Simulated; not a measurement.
# Two states of TiSe

```
Ti Se
1.0
     3.02670    3.02670    0.00000
    -3.02670    3.02670    0.00000
     0.00000    0.00000    6.05339
Ti Se
2 2
Direct
  0.00000 0.00000 0.00000
  0.50000 0.50000 0.50000
  0.50000 0.00000 0.25000
  0.00000 0.50000 0.75000
```

The numbers come from plane-wave PAW DFT: PBE, with U_eff = 5.08 eV on Ti d (all-electron-ortho-atomic projectors), 420 eV, 6×6×4 Γ-centred k points, fermi-dirac occupations (width 0.0191 eV). Nothing was relaxed.

State A: Ti1 down, Ti2 down (collinear spin). State B: Ti1 up, Ti2 down (collinear spin).

Q: Compare the two self-consistent states.

A: State A is lower by 11.5 meV an atom at zero smearing.

| state | free energy (meV/atom) | largest moment in a small sphere (μB) | net moment (μB/cell) | gap on mesh (eV) | pressure (GPa) | largest force (eV/Å) |
| --- | --- | --- | --- | --- | --- | --- |
| A | 0.0 | 1.62 | 4.00 | 2.12 | 5.7 | 0.00 |
| B | 11.5 | 1.59 | 0.00 | 2.24 | 5.9 | 0.00 |

Origin: a known structure type with other elements, at an estimated volume, so it need not be a known compound.

Of two timed runs behind this (inputs of 4 atoms), the shorter took 52 s of wall time and the longer 65 s, on one thread (processor not recorded). The program was a development build.
